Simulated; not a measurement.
# Formation energy of NiBi (NiAs-type structure)

Computed with an electronic-structure code (plane waves, PAW, 420 eV cutoff): PBE, scalar-relativistic, collinear spin, 10×10×6 k-mesh, Gaussian smearing of 0.05 eV; PAW files: the program's generated set soft_2.

The cell came from substitution into a structure type; no database entry of this phase was matched, which doesn't show that none exists.

It takes space group P6_3/mmc (No. 194, hexagonal). The conventional cell has a = 4.182 Å, b = 4.182 Å, c = 5.247 Å, α = 90.00°, β = 90.00°, γ = 120.00°. Ni (site symmetry -3m) is surrounded by 2 Ni at 2.62 Å and 6 Bi at 2.75 Å. Bi (site symmetry -6m2) has 6 Ni at 2.75 Å as nearest neighbours. (Shells end 15 % past the nearest neighbour.)

The elements were computed in their standard states with the same datasets, cutoff and functional. Absolute energies hang on the potentials; compare differences alone.

Energy of the relaxed cell (4 atoms, smearing extrapolated to zero): -36472.611 eV. Elements, in eV/atom: Ni -5839.721, Bi -12396.551.

Task: What is the formation energy?

Result: [-36472.611 − (2 × -5839.721 + 2 × -12396.551)] / 4 = -0.02 eV/atom, or -2 kJ per mole of atoms.

The value is for 0 K, without zero-point energy. A negative value shows stability against the elements alone, not against other compounds or structures.

Spin–orbit coupling, which matters for such heavy elements, is left out.

Cost: the run behind this (4 atoms in its input, 2 SCF iterations) needed 74 s of wall time on 2 threads of Arm Neoverse V1, with a peak memory of 0.86 GiB. Launch command: `dft run input.yaml --threads 2 --pin off --max-ram 2662MiB --backend cpu --events-out ev --progress --plain --runs-dir out`. The host was shared, so the time is rough. The program was a development build.
